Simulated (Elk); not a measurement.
Structural energies of virtual metals along a row

Elk 11.2.3 (with local patches), all-electron APW+lo under LDA, scalar-relativistic bands without spin–orbit coupling, R·Kmax = 7.5, k spacing 0.17 Å⁻¹, smearing 0.05 to 0.08 eV. Each row is a metal of one kind of atom with the nuclear charge Z (fractional values are virtual atoms), in bcc, fcc and hcp (c/a = 1.62) at the volume given, which was set and not relaxed, so trends mix Z with V. N(EF) comes from the interpolated density of states. Spin is left out. Energies are extrapolated to zero smearing and carry up to 10 meV/atom of mesh noise.

| Z | V (Å³/atom) | fcc − bcc (meV/atom) | hcp − bcc (meV/atom) | N(EF) bcc (states/eV) | sphere radius (bohr) |
| --- | --- | --- | --- | --- | --- |
| 38.83 | 32.29 | ? | -95 | 2.20 | 2.60 |
| 40.56 | 17.99 | 191 | ? | 1.74 | 2.57 |
| 41.54 | 16.88 | 526 | ? | 0.56 | 2.51 |
| 44.77 | 13.15 | -507 | -483 | 2.04 | 2.31 |
| 45.78 | 15.08 | -78 | -39 | 1.48 | 2.42 |
| 49.32 | 29.05 | -11 | 2 | 0.54 | 2.60 |

(1) What belongs in the row "41.54", column "hcp − bcc (meV/atom)"?

(2) Fill in "hcp − bcc (meV/atom)" for the row "40.56".

(3) What belongs in the row "38.83", column "fcc − bcc (meV/atom)"?

Results:

(1) 551.

(2) 219.

(3) -85.

Time and hardware: 18 timed runs behind this needed 16 to 72 s of wall time each (median 25 s), on one thread of Arm Neoverse N1. Launch command: `OMP_NUM_THREADS=1 elk`. The hosts were shared with other jobs.
